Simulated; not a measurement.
Input

```yaml
crystal:
  lattice:
    - [0.0, 2.4978583047, 2.4978583047]
    - [2.4978583047, 0.0, 2.4978583047]
    - [2.4978583047, 2.4978583047, 0.0]
  atoms:
    - { symbol: Fe, position: [0.125, 0.125, 0.125], spin: 0.079 }
    - { symbol: Fe, position: [0.875, 0.875, 0.875], spin: 0.079 }
hamiltonian:
  xc: r2scan
  pseudopotentials:
    kind: paw
    paw:
      Fe: "pseudopotentials/Fe.paw"
basis:
  ecutwfc: 500
  fft_grid_basis: typed
kpoints:
  mp_grid: { grid: [13, 13, 13], shift: [0, 0, 0] }
magnetization:
  spin_polarized: true
scf:
  occupations: { method: fermi_dirac, width: 0.05 }
  lower_state_search: "off"
output:
  stress: true
```

Output

```
Engine: dft, x86_64-unknown-linux-gnu
Pseudopotentials: kind: paw
Pseudopotential: Fe, paw, valence charge 16, recommended cutoff 500 eV (meta_gga) 
Functional definition: r2SCAN
  parameter k0 = 0.174
  parameter k1 = 0.065
  parameter a1 = 4.9479
  exchange = r2scan_x(k0 = k0, k1 = k1, a1 = a1)
  correlation = r2scan_c
Crystal: 2 atoms, lattice volume = 31.170 Å³
Basis set: ecut = 500 eV, 749 PW (Γ), exchange–correlation on 108×108×108 points (64 copies of the dense FFT grid, shifted against one another)
Bands: 21, of which v1, the nominal top of the filled ones, is band 16 counted from 1 (15 counted from 0)
Symmetry: 48 space group operations
Space group: Fd-3m (ITA 227), of the structure as read, at distance tolerance 3.1e-5 Å
Magnetic group: BNS 227.128 (UNI 1630), of the structure as read, at distance tolerance 3.1e-5 Å
k-points: 84 of 2197
Non-local potential: Fe, projectors of the file, l = 0: 3, l = 1: 2, l = 2: 3, l = 3: 1
PAW form: soft (Blöchl's): semilocal exchange-correlation on the pseudo side does not see the compensation charge
PAW frozen core: Fe, regenerated for the run's functional (the file was generated under x = pbe(κ = 0.804, μ = 0.2195149727645171), c = pbe(β = 0.06672455060314922))
PAW one-centre angular grid: Fe, 590 points (default); XC on 160 Gauss nodes
Initial density: superposition of atomic densities (chi_scale 0.1, normalization cell)
Starting moments: Σ|m| = 0.158 μB on 2 of 2 sites
Initial wavefunctions: pseudopotential atomic-orbital guess
Functional: x = r2scan, c = r2scan; τ floored in thin density (d = 2e-4 eV/Å³)
iter 1 solved again at ethr=2.28e-3 eV; its pass at ethr=3.10e-3 eV (dr2=7.30e-1 eV) is discarded
SCF iter   1: F=-8967.692485 eV  HF=-8967.811938 eV  |F-HF|=1.19e-1  |Δ(HF+E_count)|=         —  Δρ=2.32e-2 (↑2.25e-2 ↓2.32e-2)  dr2=7.32e-1  dr2_τ=2.85e-2  dr2_m=5.87e-4  M=0.116 μB ∫|m|=0.119 μB  β_m=0.30  ethr=2.28e-3  ⟨swp⟩=1.0  Hψ=20263  notcnv=0
spin=Collinear: Kerker preconditioning applied to the charge; magnetization (m = ρ↑ − ρ↓) channel mixes plain (no charge-response kernel on spin).
SCF iter   2: F=-8967.785342 eV  HF=-8967.818770 eV  |F-HF|=3.34e-2  |Δ(HF+E_count)|=   6.83e-3  Δρ=1.87e-2 (↑1.85e-2 ↓1.87e-2)  dr2=4.51e-1  dr2_τ=2.78e-3  dr2_m=3.68e-4  M=0.113 μB ∫|m|=0.117 μB  β_m=0.30  ethr=2.28e-3  ⟨swp⟩=2.0  Hψ=4939  notcnv=0  κ⁻¹=1.0e0(r=1)
SCF iter   3: F=-8967.840602 eV  HF=-8967.831377 eV  |F-HF|=9.23e-3  |Δ(HF+E_count)|=   1.26e-2  Δρ=9.06e-3 (↑9.06e-3 ↓8.32e-3)  dr2=6.36e-2  dr2_τ=3.15e-4  dr2_m=2.38e-4  M=0.111 μB ∫|m|=0.117 μB  β_m=0.30  ethr=1.41e-3  ⟨swp⟩=2.5  Hψ=6434  notcnv=0  κ⁻¹=4.6e-3(r=2)
...
SCF iter  46: F=-8967.873710 eV  HF=-8967.873690 eV  |F-HF|=2.04e-5  |Δ(HF+E_count)|=   8.14e-5  Δρ=8.99e-5 (↑8.99e-5 ↓8.02e-5)  dr2=1.93e-6  dr2_τ=7.03e-8  dr2_m=9.89e-7  M=0.790 μB ∫|m|=0.915 μB  β_m=1.20  ethr=3.16e-11  ⟨swp⟩=4.1  Hψ=10568  notcnv=0  κ⁻¹=3.7e-3(r=3)
SCF iter  47: F=-8967.873715 eV  HF=-8967.873700 eV  |F-HF|=1.52e-5  |Δ(HF+E_count)|=   9.61e-6  Δρ=8.65e-5 (↑8.65e-5 ↓6.79e-5)  dr2=1.24e-6  dr2_τ=3.21e-8  dr2_m=9.60e-7  M=0.792 μB ∫|m|=0.917 μB  β_m=1.20  ethr=3.16e-11  ⟨swp⟩=3.1  Hψ=7658  notcnv=0  κ⁻¹=1.4e-3(r=4)
SCF iter  48: F=-8967.873722 eV  HF=-8967.873713 eV  |F-HF|=8.80e-6  |Δ(HF+E_count)|=   1.37e-5  Δρ=5.99e-5 (↑5.99e-5 ↓4.60e-5)  dr2=2.86e-7  dr2_τ=1.37e-8  dr2_m=6.64e-7  M=0.795 μB ∫|m|=0.921 μB  β_m=1.20  ethr=3.16e-11  ⟨swp⟩=3.8  Hψ=9280  notcnv=0  κ⁻¹=7.5e-4(r=5)
SCF iter  49: F=-8967.873728 eV  HF=-8967.873724 eV  |F-HF|=4.27e-6  |Δ(HF+E_count)|=   1.05e-5  Δρ=3.26e-5 (↑2.96e-5 ↓3.26e-5)  dr2=1.18e-8  dr2_τ=2.22e-9  dr2_m=2.70e-7  M=0.799 μB ∫|m|=0.925 μB  β_m=1.20  ethr=3.16e-11  ⟨swp⟩=2.2  Hψ=15390  notcnv=0  κ⁻¹=2.0e-4(r=6)
SCF iter  50: F=-8967.873729 eV  HF=-8967.873726 eV  |F-HF|=3.25e-6  |Δ(HF+E_count)|=   2.16e-6  Δρ=3.15e-5 (↑2.67e-5 ↓3.15e-5)  dr2=9.64e-9  dr2_τ=1.84e-9  dr2_m=2.39e-7  M=0.800 μB ∫|m|=0.926 μB  β_m=1.20  ethr=3.16e-11  ⟨swp⟩=4.4  Hψ=11724  notcnv=0  κ⁻¹=1.7e-5(r=7)
SCF iter  51: F=-8967.873732 eV  HF=-8967.873731 eV  |F-HF|=8.59e-7  |Δ(HF+E_count)|=   5.47e-6  Δρ=1.78e-5 (↑1.44e-5 ↓1.78e-5)  dr2=2.14e-9  dr2_τ=5.29e-10  dr2_m=7.33e-8  M=0.803 μB ∫|m|=0.930 μB  β_m=1.20  ethr=3.01e-11  ⟨swp⟩=5.0  Hψ=13811  notcnv=0  κ⁻¹=8.1e-6(r=8)
SCF iter  52: F=-8967.873733 eV  HF=-8967.873733 eV  |F-HF|=3.55e-7  |Δ(HF+E_count)|=   1.29e-6  Δρ=1.01e-5 (↑1.01e-5 ↓9.91e-6)  dr2=1.45e-9  dr2_τ=2.83e-10  dr2_m=2.76e-8  M=0.805 μB ∫|m|=0.932 μB  β_m=1.20  ethr=6.68e-12  ⟨swp⟩=4.9  Hψ=12750  notcnv=0  κ⁻¹=5.2e-6(r=8)
SCF iter  53: F=-8967.873733 eV  HF=-8967.873733 eV  |F-HF|=1.30e-7  |Δ(HF+E_count)|=   5.64e-7  Δρ=6.29e-6 (↑6.29e-6 ↓4.28e-6)  dr2=2.34e-9  dr2_τ=1.40e-10  dr2_m=7.28e-9  M=0.806 μB ∫|m|=0.933 μB  β_m=1.20  ethr=4.54e-12  ⟨swp⟩=4.5  Hψ=11909  notcnv=0  κ⁻¹=2.3e-6(r=8)
SCF iter  54: F=-8967.873733 eV  HF=-8967.873733 eV  |F-HF|=4.44e-9  |Δ(HF+E_count)|=   2.92e-7  Δρ=1.88e-6 (↑1.88e-6 ↓1.27e-6)  dr2=1.47e-9  dr2_τ=3.24e-11  dr2_m=4.88e-11  M=0.807 μB ∫|m|=0.935 μB  ethr=4.54e-12  ⟨swp⟩=4.7  Hψ=12633  notcnv=0
SCF 1 converged in 54 iterations: F = -8967.873733 eV  dr2 = 1.47e-9
this state was not tested for a lower state beside it, because the mixer in use, unlike msr1, does not test its closes by its own steps (another_mixer; see scf.mixing.algorithm and scf.lower_state_search)
SCF converged after 54 iterations
Magnetization: 0.8072 μB (16.4036 up, 15.5964 down)
Absolute magnetization: 0.9346 μB (∫|ρ↑−ρ↓|, with the PAW one-centre terms)
Spin contamination: 0.0513 ħ² per cell (⟨S²⟩ above its minimum at these occupations)
Per-site moments (μB) at R_I (Å): [(0.42235670928512115, 0.8923236081062036), (0.42235670928512103, 0.8923236081062036)]
Free energy (F): -8967.873733 eV
Harris-Foulkes:  -8967.873733 eV  (|F-HF|=4.44e-9)
Internal energy: -8967.854223 eV  (E = F + TS)
E sigma→0 (E₀):  -8967.863978 eV
Entropy (-TS):   -0.019511 eV (-9.755 meV/atom)
Fermi energy:    12.204663 eV
--- Per-component energies (eV) ---
  E_band       = -663.708168
  E_kinetic    = 708.773125
  E_local      = -5459.906254  (includes V_loc(G=0)·N_el)
  E_nonlocal   = 439.146760
  E_hartree    = 2301.120066
  E_xc         = -224.844116
  E_vxc        = -334.385025  (∫ρ·V_xc dr)
  E_paw        = -2756.679524  (= ΣΔE_a)
  E_vpaw       = -644.079040  (= ΣTr[D̂ρ^β])
  E_aug_tail   = 0.000551  (compensation charges beyond the density's cutoff)
  E_vtau       = 24.504739  (kinetic-family band-sum trace: ∫τ·v_τ [+ j·A + Jᵃ·Aᵃ] dr)
  E_ewald      = -3974.885881
  E_core_change = -0.578950  (= ΣΔE_core)
  E_smearing   = -0.019511  (= −TS)
  E_closure    = 0.000000  (closes the sum)
  Σ components = -8967.873733   (vs F -8967.873733, Δ=0.00e0)
--- Stress (GPa, compression-positive) ---
      -13.928517      -0.000000       0.000000
       -0.000000     -13.928517       0.000000
       -0.000000      -0.000000     -13.928517
  P = ⅓ Tr σ = -13.9285 GPa (-139.285 kbar)
```

Launched by

```sh
dft run input.yaml --threads 1 --pin off --max-ram 3584MiB --backend cpu --events-out ev --progress --plain --runs-dir out
```

On 1 thread of Intel(R) Xeon(R) Platinum 8259CL CPU @ 2.50GHz (Skylake/Cascade Lake) (shared host) this took about 120 s of wall time and 120 s of CPU time.
